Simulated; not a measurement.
Level of theory: DFT PBE, scalar-relativistic, plane waves, PAW. Settings: cutoff 420 eV, Γ-centred meshes spaced at most about 0.3 Å⁻¹, and about 0.25 Å⁻¹ or finer for metals (2π included), Gaussian smearing. No spin polarisation.

These are static total energies at zero pressure.

Question: Order these relaxed structures of B3F2 by energy, lowest first, with the energy over the lowest of them.
1.

```cif
data_structure
_symmetry_space_group_name_H-M 'Pm'
_symmetry_Int_Tables_number 6
_cell_length_a 3.5239
_cell_length_b 6.4570
_cell_length_c 4.0517
_cell_angle_alpha 90.000
_cell_angle_beta 113.835
_cell_angle_gamma 90.000
_cell_volume 84.33
loop_
_atom_site_label
_atom_site_type_symbol
_atom_site_symmetry_multiplicity
_atom_site_Wyckoff_symbol
_atom_site_fract_x
_atom_site_fract_y
_atom_site_fract_z
_atom_site_occupancy
B1 B 1 b 0.03343 0.50000 0.20057 1
B2 B 1 a 0.17059 0.00000 0.23647 1
B3 B 2 c 0.65220 0.33391 0.20755 1
B4 B 2 c 0.28806 0.25347 0.39473 1
F1 F 1 b 0.97857 0.50000 0.83299 1
F2 F 1 a 0.98891 0.00000 0.87299 1
F3 F 2 c 0.47048 0.74864 0.82271 1
```

2.

```cif
data_structure
_symmetry_space_group_name_H-M 'P-3m1'
_symmetry_Int_Tables_number 164
_cell_length_a 2.5595
_cell_length_b 2.5595
_cell_length_c 11.0009
_cell_angle_alpha 90.000
_cell_angle_beta 90.000
_cell_angle_gamma 120.000
_cell_volume 62.41
loop_
_atom_site_label
_atom_site_type_symbol
_atom_site_symmetry_multiplicity
_atom_site_Wyckoff_symbol
_atom_site_fract_x
_atom_site_fract_y
_atom_site_fract_z
_atom_site_occupancy
B1 B 1 a 0.00000 0.00000 0.00000 1
B2 B 2 d 0.33333 0.66667 0.45502 1
F1 F 2 d 0.33333 0.66667 0.33459 1
```

Answer: 1 (0 meV/atom), 2 (460 meV/atom). Forms: cell 1 Pm; cell 2 P-3m1. Counting F atoms around B (those within 1.25 times the shortest such distance or 1.15 times the sum of covalent radii; a plus sign parts nearer from farther groups; the shortest distance is added where it is long for a bond; a slash parts the counts of unlike sites): cell 1 has B 1; cell 2 has B 1/6+6 from 4.0 Å. Cell 1 and cell 2 both hold B–B nets. Origin: cell 1, invented, then shaken at random and relaxed again; cell 2, invented.

No dispersion correction is applied, so the spacing and binding between layers, chains or molecules are poorly described (P-3m1), and this can change margins and order among such cells. In P-3m1 an odd number of electrons in the primitive cell allows no gap without spin; a larger cell or a magnetic state could open one. Cells relaxed within their symmetry can be saddle points. Some structure types and database cells were kept out of the candidates from the start, so a known form may be missing.
